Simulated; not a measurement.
## Two states of CrHF₂

```yaml
crystal:
  lattice:
    - [5.19410, 0.00000, 0.00000]
    - [0.00000, 4.59158, 0.00000]
    - [0.00000, 0.00000, 3.19958]
  atoms:
    - { symbol: Cr, position: [0.00000, 0.26170, 0.00000] }
    - { symbol: Cr, position: [0.50000, 0.73830, 0.50000] }
    - { symbol: F, position: [0.37880, 0.48140, 0.00000] }
    - { symbol: F, position: [0.87880, 0.51860, 0.50000] }
    - { symbol: F, position: [0.67080, 0.01420, 0.00000] }
    - { symbol: F, position: [0.17080, 0.98580, 0.50000] }
    - { symbol: H, position: [0.52750, 0.21100, 0.00000] }
    - { symbol: H, position: [0.02750, 0.78900, 0.50000] }
```

Method: r2SCAN; PAW, plane waves to 500 eV, 4×4×6 Γ-centred mesh, gaussian occupations (width 0.021 eV), atoms fixed.

State A: Cr1 up, Cr2 down (collinear spin). State B: Cr1 up, Cr2 up (collinear spin).

Q: Which state is lower, and how do they differ?

A: State B is lower by 12.2 meV an atom at zero smearing.

| state | free energy (meV/atom) | largest moment in a small sphere (μB) | net moment (μB/cell) | gap on mesh (eV) | pressure (GPa) | largest force (eV/Å) |
| --- | --- | --- | --- | --- | --- | --- |
| A | 12.2 | 3.55 | 0.00 | metal | 17.9 | 2.26 |
| B | 0.0 | 3.57 | 9.60 | metal | 18.2 | 2.08 |

Origin: a known structure type with other elements, at an estimated volume, so it need not be a known compound. Caveats: semilocal functionals often miss the gap of such magnets; the k mesh is coarse if the cell is a metal; atoms or cell far from equilibrium.

Of two timed runs behind this (inputs of 8 atoms), the shorter took 3.2 min of wall time and the longer 4.4 min, on one thread (processor not recorded). The program was a development build.
